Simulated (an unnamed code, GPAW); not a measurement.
**Ballistic transport through biphenyl-4,4'-dithiol between two Al chains, from relaxation to T(E)**

Aim: the conductance of biphenyl-4,4'-dithiol between two Al chains after relaxation, and whether geometry, basis or functional moves it most.

Calculated with GPAW 26.7.0 and the unnamed code; unnamed-code plane waves; relaxation of the junction with the lead ends held; PAW set soft_1, in the first sound run; inputs show where later runs differ.

## (1) Starting point

The cell holds 36 atoms: 14 Al, 2 S, 8 H and 12 C. Cell: a = 12.396 Å, b = 10.572 Å, c = 43.981 Å, α = 90.0°, β = 90.0°, γ = 90.0°. Regions: left lead, 7 atoms (7 Al); channel, 22 atoms (2 S, 8 H and 12 C); right lead, 7 atoms (7 Al). Vacuum lies along a and b. The structure is stacked along c, and the current runs across the ab planes.

## (2) Relaxation

Transmission follows bond lengths closely, so the atoms between the held lead ends are relaxed first, from a slightly shaken start that lets symmetry break.

input.yaml reads:

```yaml
crystal:
  lattice:
    - [12.3955435208, 0.0, 0.0]
    - [0.0, 10.5723609294, 0.0]
    - [0.0, 0.0, 43.9812793026]
  atoms:
    - { symbol: Al, position: [0.5, 0.5, 0.0272843359] }
    - { symbol: Al, position: [0.5, 0.5, 0.0818530078] }
    - { symbol: Al, position: [0.5, 0.5, 0.1364216797] }
    - { symbol: Al, position: [0.5, 0.5, 0.1909903516] }
    - { symbol: Al, position: [0.5, 0.5, 0.2455590235] }
    - { symbol: Al, position: [0.4973140205, 0.4991829563, 0.2999482098] }
    - { symbol: Al, position: [0.4994268485, 0.5031746978, 0.3547871625] }
    - { symbol: S, position: [0.3567606787, 0.4850199483, 0.3830587397] }
    - { symbol: H, position: [0.5330067456, 0.5904383206, 0.4200775782] }
    - { symbol: C, position: [0.392866633, 0.460596409, 0.4234182902] }
    - { symbol: H, position: [0.2602852944, 0.3351672252, 0.4315754355] }
    - { symbol: C, position: [0.4850278887, 0.5263031004, 0.4336447989] }
    - { symbol: C, position: [0.332475, 0.386777648, 0.4409522386] }
    - { symbol: C, position: [0.5107590063, 0.5084377053, 0.4648009343] }
    - { symbol: C, position: [0.3596133895, 0.3680350291, 0.4721147243] }
    - { symbol: H, position: [0.585890187, 0.561670687, 0.4735810716] }
    - { symbol: C, position: [0.4554545229, 0.4295956541, 0.4838867745] }
    - { symbol: H, position: [0.312811295, 0.3098416612, 0.4853451081] }
    - { symbol: H, position: [0.6462159561, 0.3597872646, 0.5062411442] }
    - { symbol: C, position: [0.4787876487, 0.415553662, 0.5166821497] }
    - { symbol: C, position: [0.5854203211, 0.3719547671, 0.523688387] }
    - { symbol: H, position: [0.3272796877, 0.4694525796, 0.53484476] }
    - { symbol: C, position: [0.4054841514, 0.4392750971, 0.5390006973] }
    - { symbol: C, position: [0.6172989725, 0.3577883743, 0.5543462975] }
    - { symbol: H, position: [0.6953442313, 0.3330373817, 0.5600360724] }
    - { symbol: C, position: [0.4409215632, 0.4169095795, 0.5704399851] }
    - { symbol: C, position: [0.54074677, 0.3818189155, 0.5783518301] }
    - { symbol: H, position: [0.3756794861, 0.4358512297, 0.5878599861] }
    - { symbol: S, position: [0.5823244561, 0.3613533249, 0.6159839432] }
    - { symbol: Al, position: [0.4976669939, 0.4995032991, 0.6458819317] }
    - { symbol: Al, position: [0.5025147773, 0.4964089439, 0.6986053115] }
    - { symbol: Al, position: [0.5, 0.5, 0.7544409765] }
    - { symbol: Al, position: [0.5, 0.5, 0.8090096484] }
    - { symbol: Al, position: [0.5, 0.5, 0.8635783203] }
    - { symbol: Al, position: [0.5, 0.5, 0.9181469922] }
    - { symbol: Al, position: [0.5, 0.5, 0.9727156641] }
kpoints:
  mp_grid: { grid: [1, 1, 2] }
hamiltonian:
  xc: pbe
  pseudopotentials: { kind: paw, paw: { folder: soft_1 } }
scf:
  occupations: { method: fermi_dirac, width: 0.1 }
relax:
  f_tol: 0.03
  max_steps: 80
  constraints: [{ sites: [0, 1, 2, 3, 4, 31, 32, 33, 34, 35] }]
```

Run with:

```sh
> dft run input.yaml --threads 4 --pin off --max-ram 8192MiB --backend cpu --events-out ev --progress --plain --runs-dir out
```

Numbers of over 12 decimals in the logs are rounded to 6 here.

The log of the run:

```text
Engine: dft, aarch64-unknown-linux-gnu
Pseudopotentials: kind: paw
Pseudopotential: Al, paw, valence charge 3, recommended cutoff 420 eV (normal), soft_1/Al.paw
Pseudopotential: S, paw, valence charge 6, recommended cutoff 420 eV (normal), soft_1/S.paw
Pseudopotential: H, paw, valence charge 1, recommended cutoff 420 eV (normal), soft_1/H.paw
Pseudopotential: C, paw, valence charge 4, recommended cutoff 420 eV (normal), soft_1/C.paw
Functional definition: PBE
  parameter kappa = 0.804
  parameter beta = 0.066725
  exchange = pbe_x(kappa = kappa, mu = beta*pi^2/3)
  correlation = pbe_c(beta = beta)
Crystal: 36 atoms, lattice volume = 5763.754 Å³
Basis set: ecut = 420 eV, 112745 PW (Γ), exchange–correlation on 180×144×600 points (8 copies of the dense FFT grid, shifted against one another)
Bands: 91, of which v1, the nominal top of the filled ones, is band 55 counted from 1 (54 counted from 0)
Symmetry: 1 space group operations
Space group: P1 (ITA 1), of the structure as read, at distance tolerance 1.8e-4 Å
k-points: 2
Non-local potential: Al, projectors of the file, l = 0: 2, l = 1: 2, l = 2: 1
Non-local potential: S, projectors of the file, l = 0: 2, l = 1: 2, l = 2: 1
Non-local potential: H, projectors of the file, l = 0: 2, l = 1: 1
Non-local potential: C, projectors of the file, l = 0: 2, l = 1: 2, l = 2: 1
PAW form: soft (Blöchl's): semilocal exchange-correlation on the pseudo side does not see the compensation charge
PAW one-centre angular grid: Al, 110 points (default); XC on 64 Gauss nodes
PAW one-centre angular grid: S, 110 points (default); XC on 64 Gauss nodes
PAW one-centre angular grid: H, 110 points (default); XC on 64 Gauss nodes
PAW one-centre angular grid: C, 110 points (default); XC on 64 Gauss nodes
Initial density: superposition of atomic densities (neutral atoms: chi_scale 0, normalization atom)
Initial wavefunctions: pseudopotential atomic-orbital guess
Functional: x = pbe(κ = 0.804, μ = 0.219515), c = pbe(β = 0.066725)
SCF iter   1: F=—  HF=-12460.578779 eV  |F-HF|=—  |Δ(HF+E_count)|=         —  Δρ=3.03e-2  dr2=2.38e2  ethr=3.10e-3  ⟨swp⟩=10.0  Hψ=1157  notcnv=0  defer=6
preconditioner: auto → LDOS  [metal: Δε(μ)=0.052 eV  Ē_g=5.758 eV  σ=0.100 eV  W_gap=0.13  n_scr=278 (ndim 8)  ℏωp=3.7 eV  f_vac=0.715  D(μ)=30.62/eV (n_scr^D=92)  β→1.0]
SCF iter   2: F=—  HF=-12450.755532 eV  |F-HF|=—  |Δ(HF+E_count)|=    9.82e0  Δρ=2.40e-2  dr2=6.92e1  ethr=3.10e-3  ⟨swp⟩=14.5  Hψ=984  notcnv=0  defer=20
SCF iter   3: F=—  HF=-12440.948324 eV  |F-HF|=—  |Δ(HF+E_count)|=    9.81e0  Δρ=5.90e-3  dr2=3.55e0  ethr=3.10e-3  ⟨swp⟩=6.5  Hψ=560  notcnv=0  defer=22
SCF iter   4: F=—  HF=-12440.492486 eV  |F-HF|=—  |Δ(HF+E_count)|=   4.56e-1  Δρ=2.75e-3  dr2=9.45e-1  ethr=3.10e-3  ⟨swp⟩=5.0  Hψ=395  notcnv=0  defer=20
SCF iter   5: F=—  HF=-12440.403761 eV  |F-HF|=—  |Δ(HF+E_count)|=   8.87e-2  Δρ=1.53e-3  dr2=3.41e-1  ethr=8.59e-4  ⟨swp⟩=5.0  Hψ=345  notcnv=0  defer=20
SCF iter   6: F=—  HF=-12440.366952 eV  |F-HF|=—  |Δ(HF+E_count)|=   3.68e-2  Δρ=6.06e-4  dr2=7.58e-2  ethr=3.10e-4  ⟨swp⟩=3.0  Hψ=352  notcnv=0  defer=20
SCF iter   7: F=—  HF=-12440.361986 eV  |F-HF|=—  |Δ(HF+E_count)|=   4.97e-3  Δρ=3.28e-4  dr2=2.75e-2  ethr=6.89e-5  ⟨swp⟩=2.0  Hψ=240  notcnv=0  defer=20
SCF iter   8: F=—  HF=-12440.359526 eV  |F-HF|=—  |Δ(HF+E_count)|=   2.46e-3  Δρ=2.01e-4  dr2=8.21e-3  ethr=2.50e-5  ⟨swp⟩=2.0  Hψ=224  notcnv=0  defer=20
SCF iter   9: F=—  HF=-12440.358943 eV  |F-HF|=—  |Δ(HF+E_count)|=   5.83e-4  Δρ=1.08e-4  dr2=2.05e-3  ethr=7.46e-6  ⟨swp⟩=3.0  Hψ=328  notcnv=0  defer=20
SCF iter  10: F=—  HF=-12440.358828 eV  |F-HF|=—  |Δ(HF+E_count)|=   1.15e-4  Δρ=5.64e-5  dr2=8.68e-4  ethr=1.86e-6  ⟨swp⟩=5.5  Hψ=321  notcnv=0  defer=17
SCF iter  11: F=—  HF=-12440.358832 eV  |F-HF|=—  |Δ(HF+E_count)|=   3.31e-6  Δρ=3.60e-5  dr2=2.64e-4  ethr=7.89e-7  ⟨swp⟩=3.5  Hψ=242  notcnv=0  defer=17
SCF iter  12: F=—  HF=-12440.358805 eV  |F-HF|=—  |Δ(HF+E_count)|=   2.63e-5  Δρ=1.62e-5  dr2=3.74e-5  ethr=2.40e-7  ⟨swp⟩=3.0  Hψ=283  notcnv=0  defer=17
SCF iter  13: F=-12440.358820 eV  HF=-12440.358820 eV  |F-HF|=6.13e-9  |Δ(HF+E_count)|=   1.49e-5  Δρ=7.04e-6  dr2=7.68e-6  ethr=2.05e-8  ⟨swp⟩=5.0  Hψ=533  notcnv=0
SCF 1 converged in 13 iterations: F = -12440.358820 eV  dr2 = 7.68e-6
  greatest PAW one-centre occupation: 0.856 electrons in one spin orbital (limit 2), on the S atom at site 7 (counted from 0), in its partial waves of l = 0
relax step   1: F+E_penalty+E_count = -12440.35882031 eV  Δ(F+E_penalty+E_count) = +0.000e0 eV  max|allowed force component| = 4.383e0 eV/Å  Δτ_max = 0.0000 Å  (13 SCF iters, dr2 threshold 2.25e-5 eV, accepted)
Initial density: handed on by an earlier stage of this run
Initial wavefunctions: those handed on with the density
iter 1 solved again at ethr=5.29e-4 eV; its pass at ethr=3.10e-3 eV (dr2=5.82e-1 eV) is discarded
SCF iter   1: F=—  HF=-12441.605878 eV  |F-HF|=—  |Δ(HF+E_count)|=         —  Δρ=2.50e-3  dr2=5.97e-1  ethr=5.29e-4  ⟨swp⟩=5.5  Hψ=769  notcnv=0  defer=13
preconditioner: auto → LDOS  [metal: Δε(μ)=0.065 eV  Ē_g=6.509 eV  σ=0.100 eV  W_gap=0.16  n_scr=278 (ndim 8)  ℏωp=4.5 eV  f_vac=0.747  D(μ)=21.91/eV (n_scr^D=58)  β→1.0]
SCF iter   2: F=—  HF=-12441.553828 eV  |F-HF|=—  |Δ(HF+E_count)|=   5.21e-2  Δρ=1.31e-3  dr2=2.28e-1  ethr=5.29e-4  ⟨swp⟩=4.5  Hψ=336  notcnv=0  defer=13
SCF iter   3: F=—  HF=-12441.526297 eV  |F-HF|=—  |Δ(HF+E_count)|=   2.75e-2  Δρ=7.48e-4  dr2=7.35e-2  ethr=2.07e-4  ⟨swp⟩=2.0  Hψ=375  notcnv=0  defer=13
SCF iter   4: F=—  HF=-12441.513278 eV  |F-HF|=—  |Δ(HF+E_count)|=   1.30e-2  Δρ=2.55e-4  dr2=1.26e-2  ethr=6.68e-5  ⟨swp⟩=2.0  Hψ=281  notcnv=0  defer=13
SCF iter   5: F=—  HF=-12441.512165 eV  |F-HF|=—  |Δ(HF+E_count)|=   1.11e-3  Δρ=1.39e-4  dr2=3.45e-3  ethr=1.15e-5  ⟨swp⟩=2.0  Hψ=240  notcnv=0  defer=13
SCF iter   6: F=—  HF=-12441.511890 eV  |F-HF|=—  |Δ(HF+E_count)|=   2.75e-4  Δρ=7.27e-5  dr2=8.30e-4  ethr=3.14e-6  ⟨swp⟩=2.0  Hψ=246  notcnv=0  defer=13
SCF iter   7: F=—  HF=-12441.511918 eV  |F-HF|=—  |Δ(HF+E_count)|=   2.78e-5  Δρ=3.56e-5  dr2=1.94e-4  ethr=7.54e-7  ⟨swp⟩=2.0  Hψ=249  notcnv=0  defer=13
SCF iter   8: F=-12441.511907 eV  HF=-12441.511928 eV  |F-HF|=2.06e-5  |Δ(HF+E_count)|=   9.64e-6  Δρ=1.86e-5  dr2=4.63e-5  ethr=9.09e-8  ⟨swp⟩=4.0  Hψ=683  notcnv=0
SCF 2 converged in 8 iterations: F = -12441.511907 eV  dr2 = 4.63e-5
  greatest PAW one-centre occupation: 0.858 electrons in one spin orbital (limit 2), on the S atom at site 7 (counted from 0), in its partial waves of l = 0
[...]
relax step  11: F+E_penalty+E_count = -12442.44305891 eV  Δ(F+E_penalty+E_count) = -3.324e-3 eV  max|allowed force component| = 5.159e-2 eV/Å  Δτ_max = 0.0559 Å  (8 SCF iters, dr2 threshold 3.90e-6 eV, accepted)
relax step  12: F+E_penalty+E_count = -12442.44410739 eV  Δ(F+E_penalty+E_count) = -1.048e-3 eV  max|allowed force component| = 2.225e-2 eV/Å  Δτ_max = 0.0308 Å  (9 SCF iters, accepted)
relax step  13: F+E_penalty+E_count = -12442.44473436 eV  Δ(F+E_penalty+E_count) = -6.270e-4 eV  max|allowed force component| = 2.759e-2 eV/Å  Δτ_max = 0.0393 Å  (8 SCF iters, accepted)
relax step  14: F+E_penalty+E_count = -12442.44547430 eV  Δ(F+E_penalty+E_count) = -7.399e-4 eV  max|allowed force component| = 2.615e-2 eV/Å  Δτ_max = 0.0705 Å  (10 SCF iters, accepted)
relax step  15: F+E_penalty+E_count = -12442.44612373 eV  Δ(F+E_penalty+E_count) = -6.494e-4 eV  max|allowed force component| = 3.374e-2 eV/Å  Δτ_max = 0.0992 Å  (10 SCF iters, accepted)
relax step  16: F+E_penalty+E_count = -12442.44669733 eV  Δ(F+E_penalty+E_count) = -5.736e-4 eV  max|allowed force component| = 2.494e-2 eV/Å  Δτ_max = 0.0490 Å  (7 SCF iters, dr2 threshold 1.02e-6 eV, accepted)
iter 1 solved again at ethr=8.70e-10 eV; its pass at ethr=3.10e-3 eV (dr2=9.57e-7 eV) is discarded
SCF iter   1: F=—  HF=-12442.446763 eV  |F-HF|=—  |Δ(HF+E_count)|=         —  Δρ=2.98e-6  dr2=9.58e-7  ethr=8.70e-10  ⟨swp⟩=1.0  Hψ=436  notcnv=0  defer=14
preconditioner: auto → LDOS  [metal: Δε(μ)=0.084 eV  Ē_g=6.376 eV  σ=0.100 eV  W_gap=0.21  n_scr=278 (ndim 8)  ℏωp=4.5 eV  f_vac=0.746  D(μ)=19.00/eV (n_scr^D=42)  β→1.0]
SCF iter   2: F=—  HF=-12442.446699 eV  |F-HF|=—  |Δ(HF+E_count)|=   6.44e-5  Δρ=5.13e-6  dr2=3.62e-6  ethr=8.70e-10  ⟨swp⟩=3.0  Hψ=332  notcnv=0  defer=14
SCF iter   3: F=—  HF=-12442.446698 eV  |F-HF|=—  |Δ(HF+E_count)|=   7.89e-7  Δρ=1.12e-6  dr2=1.80e-7  ethr=8.70e-10  ⟨swp⟩=3.5  Hψ=313  notcnv=0  defer=14
SCF iter   4: F=—  HF=-12442.446698 eV  |F-HF|=—  |Δ(HF+E_count)|=   2.94e-8  Δρ=9.41e-7  dr2=1.20e-7  ethr=9.09e-11  ⟨swp⟩=5.0  Hψ=595  notcnv=0
SCF iter   5: F=-12442.446698 eV  HF=-12442.446698 eV  |F-HF|=2.56e-9  |Δ(HF+E_count)|=   2.32e-8  Δρ=1.81e-7  dr2=5.21e-9  ethr=9.09e-11  ⟨swp⟩=5.0  Hψ=564  notcnv=0
SCF 17 converged in 5 iterations: F = -12442.446698 eV  dr2 = 5.21e-9
relax step  17: F+E_penalty+E_count = -12442.44669788 eV  Δ(F+E_penalty+E_count) = -5.527e-7 eV  max|allowed force component| = 2.494e-2 eV/Å  Δτ_max = 0.0000 Å  (5 SCF iters, accepted)
SCF converged after 5 iterations
Free energy (F): -12442.446698 eV
Harris-Foulkes:  -12442.446698 eV  (|F-HF|=2.56e-9)
Internal energy: -12441.824229 eV  (E = F + TS)
E sigma→0 (E₀):  -12442.135464 eV
Entropy (-TS):   -0.622469 eV (-17.291 meV/atom)
Fermi energy:    -3.362345 eV
--- Per-component energies (eV) ---
  E_band       = -1043.104743
  E_kinetic    = 1633.710337
  E_local      = -21530.923490  (includes V_loc(G=0)·N_el)
  E_nonlocal   = 509.282586
  E_hartree    = 9905.137188
  E_xc         = -1293.854180
  E_vxc        = -1295.378806  (∫ρ·V_xc dr)
  E_paw        = -8995.936317  (= ΣΔE_a)
  E_vpaw       = -170.059415  (= ΣTr[D̂ρ^β])
  E_aug_tail   = -0.008509  (compensation charges beyond the density's cutoff)
  E_ewald      = 7330.768156
  E_smearing   = -0.622469  (= −TS)
  E_closure    = -0.000000  (closes the sum)
  Σ components = -12442.446698   (vs F -12442.446698, Δ=0.00e0)
--- Forces (eV/Å), atoms counted from 1 ---
  atom   1  Al    -0.00294105     0.00592887    -0.02771163
  atom   2  Al    -0.02797365     0.00607571    -0.05120927
  atom   3  Al     0.08023511    -0.02871086    -0.03753179
  atom   4  Al    -0.10241295     0.04227166    -0.27877064
  atom   5  Al     0.04301683    -0.02982392     0.78539293
  atom   6  Al     0.00477110    -0.00098835    -0.00750110
  atom   7  Al    -0.00664226     0.00370610     0.00474043
  atom   8  S      0.01409677    -0.01463267     0.01757713
  atom   9  H     -0.00581870    -0.00223547     0.00046140
  atom  10  C     -0.00727120     0.02026779    -0.02111963
  atom  11  H      0.00391999     0.00275186    -0.00506200
  atom  12  C     -0.00767776    -0.00642626     0.00748926
  atom  13  C      0.00109860    -0.00636978     0.00725595
  atom  14  C      0.00058499     0.00650114    -0.00295476
  atom  15  C     -0.00218455    -0.00119549    -0.00620805
  atom  16  H     -0.00385258    -0.00254599     0.00557764
  atom  17  C     -0.00269661     0.00467914    -0.00706688
  atom  18  H      0.01071281     0.00471020    -0.00045930
  atom  19  H     -0.02290985    -0.00013531     0.00988318
  atom  20  C      0.00783426    -0.00070840     0.01208053
  atom  21  C     -0.00737864     0.00139743    -0.00985187
  atom  22  H      0.02208426     0.00345119    -0.00958103
  atom  23  C      0.01114319    -0.00004495    -0.00733183
  atom  24  C     -0.01317926    -0.00756006     0.01157976
  atom  25  H     -0.02026335     0.00178933     0.00747256
  atom  26  C      0.00385974     0.00002673     0.01336175
  atom  27  C      0.00686625     0.00790169    -0.02489471
  atom  28  H      0.02493682     0.00204708    -0.01239849
  atom  29  S     -0.00323380    -0.00324125     0.00817341
  atom  30  Al     0.00286411     0.00019448    -0.00460885
  atom  31  Al     0.00014161    -0.00127574     0.00058898
  atom  32  Al    -0.04054825     0.03593174    -0.77479240
  atom  33  Al     0.07035774    -0.08637633     0.27825946
  atom  34  Al    -0.05294479     0.06926877     0.04002319
  atom  35  Al     0.01534196    -0.02561994     0.05136367
  atom  36  Al     0.00605771    -0.00093679     0.02774548
  max |Σ_I F_I| component: 7.33e-5 eV/Å
--- Relaxed structure (17 steps of the walk, 17 accepted, 0 SCFs on fresh bases) ---
  F+E_penalty+E_count = -12442.44669788 eV   max|allowed force component| = 2.494e-2 eV/Å
  atoms:
    - { symbol: Al, position: [0.5, 0.500000, 0.027284] }
    - { symbol: Al, position: [0.5, 0.500000, 0.081853] }
    - { symbol: Al, position: [0.5, 0.500000, 0.136422] }
    - { symbol: Al, position: [0.5, 0.500000, 0.190990] }
    - { symbol: Al, position: [0.5, 0.500000, 0.245559] }
    - { symbol: Al, position: [0.394245, 0.540766, 0.295080] }
    - { symbol: Al, position: [0.459318, 0.489852, 0.351025] }
    - { symbol: S, position: [0.335508, 0.536577, 0.386425] }
    - { symbol: H, position: [0.535737, 0.606441, 0.419702] }
    - { symbol: C, position: [0.387762, 0.498878, 0.423221] }
    - { symbol: H, position: [0.247675, 0.386834, 0.434530] }
    - { symbol: C, position: [0.485657, 0.547111, 0.434272] }
    - { symbol: C, position: [0.323554, 0.425944, 0.442810] }
    - { symbol: C, position: [0.517631, 0.523315, 0.464122] }
    - { symbol: C, position: [0.355958, 0.403218, 0.472624] }
    - { symbol: H, position: [0.592829, 0.564896, 0.472248] }
    - { symbol: C, position: [0.453432, 0.451801, 0.484156] }
    - { symbol: H, position: [0.304950, 0.344493, 0.487090] }
    - { symbol: H, position: [0.658007, 0.423255, 0.506537] }
    - { symbol: C, position: [0.486559, 0.428757, 0.516037] }
    - { symbol: C, position: [0.595999, 0.416779, 0.524083] }
    - { symbol: H, position: [0.324415, 0.427768, 0.534478] }
    - { symbol: C, position: [0.410079, 0.416648, 0.539534] }
    - { symbol: C, position: [0.627554, 0.392891, 0.553910] }
    - { symbol: H, position: [0.712940, 0.382569, 0.559346] }
    - { symbol: C, position: [0.440839, 0.391717, 0.569424] }
    - { symbol: C, position: [0.550274, 0.379291, 0.577046] }
    - { symbol: H, position: [0.379110, 0.380554, 0.586922] }
    - { symbol: S, position: [0.596556, 0.335826, 0.614028] }
    - { symbol: Al, position: [0.511326, 0.452016, 0.649232] }
    - { symbol: Al, position: [0.568531, 0.394465, 0.705365] }
    - { symbol: Al, position: [0.5, 0.500000, 0.7544409765] }
    - { symbol: Al, position: [0.5, 0.500000, 0.809010] }
    - { symbol: Al, position: [0.5, 0.500000, 0.863578] }
    - { symbol: Al, position: [0.5, 0.500000, 0.918147] }
    - { symbol: Al, position: [0.5, 0.500000, 0.972716] }
```

The job ended after 6.7 min (4 threads of Arm Neoverse V1, shared host; peak memory 6.4 GiB).

Relaxation path:

```
step  energy less that of the first step (eV)  largest force component (eV/Å)
   1                                   0.0000                          4.3828
   2                                  -1.1531                          1.9436
   3                                  -1.6220                          0.5437
   4                                  -1.8303                          0.3219
   5                                  -1.9257                          0.2332
   6                                  -1.9949                          0.1072
   7                                  -2.0335                          0.1288
   8                                  -2.0586                          0.1580
   9                                  -2.0737                          0.1007
  10                                  -2.0809                          0.0980
  11                                  -2.0842                          0.0516
  12                                  -2.0853                          0.0222
  13                                  -2.0859                          0.0276
  14                                  -2.0867                          0.0261
  15                                  -2.0873                          0.0337
  16                                  -2.0879                          0.0249
  17                                  -2.0879                          0.0249
```

The atoms that moved most (Å):

```
atom      dx      dy      dz  length
Al31   0.818  -1.078   0.297   1.386
 Al6  -1.278   0.440  -0.214   1.368
 H19   0.146   0.671   0.013   0.687
  S8  -0.263   0.545   0.148   0.623
 H28   0.043  -0.585  -0.041   0.588
 H11  -0.156   0.546   0.130   0.583
 H25   0.218   0.524  -0.030   0.568
Al30   0.169  -0.502   0.147   0.550
```

Numbers from this step:

```
free energy         : -12442.4467 eV
smearing term TS    : 0.6225 eV
symmetry operations : 1
```

The relaxation lowered the energy of the cell by 2.09 eV.

(Part 1 of 5 ends here.)

[Logs are printed without paths, hosts, clocks, repeated set-up lines and the standing remarks that a program may print on its own settings, such as how far it seeks lower states.]

[Hosts, paths, dates, database ids (printed as entryN), source tags and the programs' standing remarks are cut or masked in the printed files.]
